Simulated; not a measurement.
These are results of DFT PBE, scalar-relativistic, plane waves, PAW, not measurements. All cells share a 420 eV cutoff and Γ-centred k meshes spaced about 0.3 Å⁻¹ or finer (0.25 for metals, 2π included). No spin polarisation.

All energies are static (0 K, no zero-point motion).

Two relaxed structures of MgZn₃Se₃S:

A.

```yaml
crystal:
  lattice:
    - [4.04259, 2.33399, 3.31607]
    - [-4.04259, 2.33399, 3.31607]
    - [0.00000, -4.66799, 3.31607]
  atoms:
    - { symbol: Mg, position: [0.99089, 0.99089, 0.99089] }
    - { symbol: Zn, position: [0.99460, 0.50620, 0.50620] }
    - { symbol: Zn, position: [0.50620, 0.50620, 0.99460] }
    - { symbol: Zn, position: [0.50620, 0.99460, 0.50620] }
    - { symbol: Se, position: [0.74637, 0.25636, 0.25636] }
    - { symbol: Se, position: [0.25636, 0.25636, 0.74637] }
    - { symbol: Se, position: [0.25636, 0.74637, 0.25636] }
    - { symbol: S, position: [0.74303, 0.74303, 0.74303] }
```

B.

```yaml
crystal:
  lattice:
    - [4.04921, 0.00000, 0.00000]
    - [-2.02460, 3.50672, 0.00000]
    - [0.00000, 0.00000, 13.23592]
  atoms:
    - { symbol: Mg, position: [0.00000, 0.00000, 0.24052] }
    - { symbol: Zn, position: [0.00000, 0.00000, 0.75240] }
    - { symbol: Zn, position: [0.66667, 0.33333, 0.00427] }
    - { symbol: Zn, position: [0.66667, 0.33333, 0.50171] }
    - { symbol: Se, position: [0.66667, 0.33333, 0.68982] }
    - { symbol: Se, position: [0.00000, 0.00000, 0.94068] }
    - { symbol: Se, position: [0.00000, 0.00000, 0.43798] }
    - { symbol: S, position: [0.66667, 0.33333, 0.18262] }
```

Question: Which is lower in energy, and by how much?

Answer: B is lower, by 21 meV/atom. A has space group R3m (No. 160), 23.5 Å³/atom and a gap of 1.56 eV on its mesh; B has space group P3m1 (No. 156), 23.5 Å³/atom and a gap of 1.50 eV. In A, around Mg lie 1 S at 2.47 Å and 3 Se at 2.56 Å; around Zn lie 1 S at 2.40 Å and 3 Se at 2.48 Å; Se is surrounded by 3 Zn at 2.48 Å and 1 Mg at 2.56 Å; S is surrounded by 3 Zn at 2.40 Å and 1 Mg at 2.47 Å. In B, Mg has 3 S at 2.46 Å and 1 Se at 2.61 Å; around Zn on its first site lie 4 Se at 2.48–2.49 Å; Se on its first site is surrounded by 4 Zn at 2.48–2.49 Å; S has 1 Zn at 2.36 Å and 3 Mg at 2.46 Å; 4 more sites not described. Both come from trial cells of a structure search.

Kohn–Sham gaps at this level usually fall short of measured ones. With atoms moved at random, B came back. A had no clear such test and can be a saddle point.

Wall-clock times, where recorded: PBE cell relaxation (2 runs, 8 atoms), 2.4 to 2.6 min each on one thread; PBE phonon run, 35 min on 3 threads. They ran on Intel Xeon at 2.7 GHz. Launch command of the longest: `dft run input.yaml --threads 3 --pin off --max-ram 7680MiB --backend cpu --events-out ev --progress --plain --runs-dir out`. This isn't a like-for-like benchmark. The hosts were shared with other jobs. The program was a development build.
